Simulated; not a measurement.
All numbers below come from DFT PBE, scalar-relativistic, plane waves, PAW. All cells share a 420 eV cutoff and Γ-centred k meshes spaced at most about 0.3 Å⁻¹ (about 0.25 or finer for metals, 2π included). No spin polarisation.

Temperature and zero-point effects are left out. Both are relaxed sheets, periodic along a and b.

Two relaxed structures of SbP:

A.

```xyz
4
Lattice="4.6888 0.0000 0.0000 0.0000 4.6888 0.0000 0.0000 0.0000 28.8442" Properties=species:S:1:pos:R:3 pbc="T T F"
Sb    0.0000    2.3444    9.7907
Sb    2.3444    0.0000    7.2094
P     0.0000    0.0000    8.5000
P     2.3444    2.3444    8.5000
```

B.

```xyz
2
Lattice="3.7334 0.0000 0.0000 -1.8667 3.2332 0.0000 0.0000 0.0000 26.8369" Properties=species:S:1:pos:R:3 pbc="T T F"
Sb    1.8667    1.0777    8.7167
P     0.0000    2.1555    7.2833
```

**Question.** Which is lower in energy, and by how much?

**Answer.** B is lower, by 148 meV/atom. A has layer group p4/nmm (No. 64), 5.5 Å²/atom and no gap on its mesh; B has layer group p3m1 (No. 69), 6.0 Å²/atom and a gap of 1.74 eV. Counting P atoms around Sb (those within 1.25 times the shortest such distance or 1.15 times the sum of covalent radii), A has Sb 4 and B has Sb 3. Even the lower one lies +0.13 eV/atom against the reference forms of the elements (uncorrected), so neither is stable at this level. In A, Sb at height 2.58 Å has 4 P at 2.68 Å; P at height 1.29 Å has 4 Sb at 2.68 Å. In B, Sb at height 1.43 Å has 3 P at 2.59 Å; P at height 0.00 Å has 3 Sb at 2.59 Å. Both come from invented guesses. Checks on B: no imaginary mode on a 3×3×1 q mesh.

Spin–orbit coupling, which can matter for Sb, is left out. Kohn–Sham gaps at this level usually fall short of measured ones. The missing spin–orbit coupling can work the other way here. Cells relaxed within their symmetry can be saddle points.
